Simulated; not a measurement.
CrTe:

```
CELL_PARAMETERS angstrom
4.77159 0.00000 0.00000
0.00000 4.77159 0.00000
0.00000 0.00000 5.94064
ATOMIC_POSITIONS crystal
Cr 0.00000 0.50000 0.00000
Cr 0.50000 0.00000 0.50000
Te 0.00000 0.00000 0.25000
Te 0.00000 0.00000 0.75000
```

The cell comes from a database or a generator and needn't be the stable form of this composition.

Base run:

```yaml
Program: an electronic-structure code
Functional: LDA
Potentials_or_basis: built-in PAW
Cutoff: "420 eV (not typed: the program's choice for these potentials)"
k_mesh: 4 × 4 × 3
Occupations: gaussian, width 0.05 eV
Spin: collinear spin, antiferromagnetic start
Starting_moments: "[3.0, -3.0, 0.0, 0.0] μB"
Hubbard_terms: Cr d U = 6 eV
```

Its results: band gap on the k mesh none (metal or under the smearing width); pressure 1.6 GPa; net moment 0.00 μB per cell; site moments Cr +4.20, -4.20; Te -0.00 μB.

Problem. The run is repeated on the same cell with these changes: spin from collinear spin, antiferromagnetic start to collinear spin, program default start; moments at the start from [3.0, -3.0, 0.0, 0.0] to [0]. What comes out?

Solution. Band gap on the k mesh none (metal or under the smearing width); pressure 1.6 GPa; net moment 9.18 μB per cell; site moments Cr +4.19; Te -0.19 μB.

Caveats: the magnetic or orbital state may not be the lowest; the PAW data sets come from PBE, with cores solved anew for the run's functional, which leaves a small shift of forces and pressure; the U is typed as a test and isn't derived for this compound.

Of two timed runs behind this (LDA+U single point; inputs of 4 atoms), the shorter took 3.5 s of wall time and the longer 5 s, on 2 threads of Intel Xeon 6975P-C (Granite Rapids). Launch command: `dft run input.yaml --threads 2 --pin off --max-ram 5632MiB --backend cpu --events-out ev --progress --plain --runs-dir out`. The hosts were shared, so the times are rough. The program was a development build.
